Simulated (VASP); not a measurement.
A run of VASP 6.6.1:

Contents of INCAR:

```
ALGO = Normal
EDIFF = 1E-6
ENCUT = 520
GGA = PE
GGA_COMPAT = False
ISIF = 2
ISMEAR = 0
KPAR = 4
LASPH = True
LCHARG = False
LORBIT = 11
LREAL = False
LSORBIT = True
LWAVE = False
MAGMOM = 0 0 0 0 0 0 0 0 0 0 0 0
NBANDS = 30
NELM = 80
PREC = Accurate
SIGMA = 0.02
```

The input KPOINTS:

```
k-points
0
Gamma
  6 5 6
```

The input POSCAR:

```
AlP                                     
1.0
    3.8699723759      0.0000000000      0.0000000000
    0.0000000000      5.4729674200      0.0000000000
    0.0000000000      0.0000000000      3.9407999785
  Al              P             
     2     2
Direct
     0.0000000000000000    1.0000000000000000    0.0000000000000000
     0.5000000000000000    0.5000000000000000    0.5000000000000000
     1.0000000000000000    0.2500000000000000    0.5000000000000000
     0.5000000000000000    0.7500000000000000    1.0000000000000000
```

The input KPOINTS_OPT:

```
path GXMGZRAZ,XR,MA
15
line-mode
reciprocal
 0.0000000000  0.0000000000  0.0000000000  G
 0.0000000000  0.0000000000 -0.5000000000  X

 0.0000000000  0.0000000000 -0.5000000000  X
-0.5000000000  0.0000000000 -0.5000000000  M

-0.5000000000  0.0000000000 -0.5000000000  M
 0.0000000000  0.0000000000  0.0000000000  G

 0.0000000000  0.0000000000  0.0000000000  G
 0.0000000000 -0.5000000000  0.0000000000  Z

 0.0000000000 -0.5000000000  0.0000000000  Z
 0.0000000000 -0.5000000000 -0.5000000000  R

 0.0000000000 -0.5000000000 -0.5000000000  R
-0.5000000000 -0.5000000000 -0.5000000000  A

-0.5000000000 -0.5000000000 -0.5000000000  A
 0.0000000000 -0.5000000000  0.0000000000  Z

 0.0000000000  0.0000000000 -0.5000000000  X
 0.0000000000 -0.5000000000 -0.5000000000  R

-0.5000000000  0.0000000000 -0.5000000000  M
-0.5000000000 -0.5000000000 -0.5000000000  A
```

Potentials or basis: VASP PAW PBE potentials, release 64 (Al, P).

Run with:

```console
$ cat potpaw_PBE.64/Al/POTCAR potpaw_PBE.64/P/POTCAR > POTCAR
$ mpirun -np 4 vasp_ncl > vasp.out
```

Hardware: 4 MPI ranks on AMD EPYC 9R45 96-Core Processor (Zen 5), on a shared host.

Task: How long does it take, and how much memory?

Result: It took 2.1 min on 4 MPI ranks on AMD EPYC 9R45 96-Core Processor (Zen 5), with other jobs on the host, peak memory 0.64 GiB a rank. Counts: scf iterations 31, k points 80.
